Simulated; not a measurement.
Notes on TiClO

```xyz
12
Lattice="7.2382 0.0000 0.0000 0.0000 3.3324 0.0000 0.0000 0.0000 8.1509" Properties=species:S:1:pos:R:3 pbc="T T T"
Ti    0.9048    2.4993    0.9031
Ti    4.5239    2.4993    0.9031
Ti    2.7143    0.8331    7.2478
Ti    6.3334    0.8331    7.2478
O     0.9048    0.8331    7.7026
O     4.5239    0.8331    7.7026
O     2.7143    2.4993    0.4483
O     6.3334    2.4993    0.4483
Cl    0.9048    0.8331    2.6735
Cl    4.5239    0.8331    2.6735
Cl    2.7143    2.4993    5.4774
Cl    6.3334    2.4993    5.4774
```

Method: PBE, with U = 5.78 eV and J = 0.45 eV on Ti d (all-electron-ortho-atomic projectors), collinear spin; PAW, plane waves to 420 eV, 3×6×3 Γ-centred mesh, fermi-dirac occupations (width 0.1 eV), atoms fixed.

Magnetic state (reached from a saved solution, and it need not be the lowest): Ti1 up, Ti2 up, Ti3 up, Ti4 up.

Question: What do density and ELF say about some of the short contacts?

Answer: Ti–O at 1.87 Å: least valence density 0.86 e/Å³ and ELF 0.22 there. Cl–Ti at 2.43 Å: least valence density 0.37 e/Å³ and ELF 0.15 there. Both are smooth PAW fields, read partly inside the augmentation spheres.

Question: Is there a gap, and of what kind?

Answer: The gap is 3.06 eV, indirect or between spins (the least direct gap found is 3.20 eV). A semilocal functional usually gives too small a gap.

Question: Give the Bader charges.

Answer: Bader charges in e: Ti +2.02, Cl -0.68, O -1.34. In the mean Ti gives up most and O takes most.

Question: What is the character of the valence top and the conduction bottom?

Answer: Within 0.7 eV of the edges, the states project mainly on Ti d (55 %), Cl p (30 %) and O p (13 %) below the gap and on Ti d (90 %) above it.

Origin: a known structure type with other elements, at an estimated volume, so it need not be a known compound. Caveats: atoms or cell far from equilibrium.

Cost: the run behind this (12 atoms in its input) took 87 s (wall time) on 2 threads (processor not recorded). The program was a development build.
